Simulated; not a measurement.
Notes on ZrAu2

```xyz
6
Lattice="0.0000 3.9166 3.9166 3.9166 0.0000 3.9166 3.9166 3.9166 0.0000" Properties=species:S:1:pos:R:3 pbc="T T T"
Au    4.8958    4.8958    4.8958
Au    4.8958    2.9375    2.9375
Au    2.9375    2.9375    4.8958
Au    2.9375    4.8958    2.9375
Zr    0.0000    0.0000    0.0000
Zr    1.9583    1.9583    1.9583
```

Method: PBE, no spin polarisation; PAW, plane waves to 420 eV, 8×8×8 Γ-centred mesh, fermi-dirac occupations (width 0.1 eV), atoms fixed.

Problem. What happens at the Fermi level?

Solution. It is a metal, with about 13 states/eV a cell as the mean within 0.25 eV of the Fermi level, mostly Zr d (69 %) and Au d (16 %).

Problem. What is the formation energy?

Solution. -0.15 eV an atom against the elements' usual phases (free molecules for gases, crystals otherwise, with no correction for O₂ or N₂), so it is bound against them; other compounds may still compete. Relaxing would lower it.

Problem. How is the charge shared?

Solution. Bader charges in e: Zr +1.32, Au -0.66. In the mean Zr gives up most and Au takes most.

Problem. Is the cell too large or too small?

Solution. The pressure is -2.5 GPa (compression positive), so with the atoms held at these fractions the cell would first shrink.

Origin: a known structure type with other elements, at an estimated volume, so it need not be a known compound. Caveats: many states at the Fermi level without spin polarisation, so a magnetic state may lie lower.

Run time: the run behind this (6 atoms in its input) needed 53 s of wall time on one thread (processor not recorded). The program was a development build.
